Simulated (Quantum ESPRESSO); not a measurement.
Runs of Quantum ESPRESSO 7.5 on TiO. Symmetry: P6_3mc, No. 186, hexagonal system. The conventional cell has a = 3.489 Å, b = 3.489 Å, c = 5.714 Å, α = 90.00°, β = 90.00°, γ = 120.00°. Ti (site symmetry 3m) has 4 O at 2.14 Å as nearest neighbours. O (site symmetry 3m) is surrounded by 4 Ti at 2.14 Å. The cell comes from a database or a generator and needn't be the stable form of this composition.

```csv
level,potentials or basis,U,k mesh,cutoff (eV),start of the occupations,SCF threshold,symmetry,iterations with occupations held,nosym,gap on the mesh (eV),pressure (GPa),moment (μB),largest force (eV/Å)
PBEsol+U,PseudoDojo 0.4.1 SR PBEsol standard,Ti d U = 3 eV,6 × 6 × 4,1143,atomic,1.6e-07 Ry,-,-,-,none,-5.8,0.00,0.13
PBE+U,GBRV 1.5 PBE,Ti d U = 6 eV,4 × 4 × 2,612,random6,1e-06 Ry,off,5,yes,(b),-,0.00,0.31
PBE+U,GBRV 1.5 PBE,Ti d U = 6 eV,4 × 4 × 2,612,random8,1e-06 Ry,off,5,yes,-,-,(a),0.26
RPBE+U,PseudoDojo 0.4.1 SR PBEsol standard,Ti d U = 3 eV,6 × 6 × 4,1143,atomic,1.6e-07 Ry,-,-,-,none,2.2,0.00,(c)
```

Alike in all rows: task single point; spin collinear, antiferromagnetic start; cell as given; smearing gaussian 0.05 eV; the mesh is coarse, so values aren't converged.

Q: Estimate the missing entries.

A: (a) 1.94; (b) 0.25; (c) 0.17.

Caveats: some runs use coarse meshes; the potentials were made for another functional, which shifts forces and pressure (some runs).

A k mesh can miss the band edges.

A gap of «none» marks a metal or a gap under the smearing width.

Wall times with 4 atoms in the input: PBE+U single point (2 runs), 2.1 to 2.5 min each on 2 MPI ranks of Arm Neoverse V2; PBEsol+U single point, 6.2 min on 2 MPI ranks of Intel Xeon Platinum 8259CL (Skylake/Cascade Lake); RPBE+U single point, 7 min on 2 MPI ranks of Intel Xeon Platinum 8259CL (Skylake/Cascade Lake). The times give a sense of scale, and aren't a controlled comparison. The hosts were shared, so the times are rough.
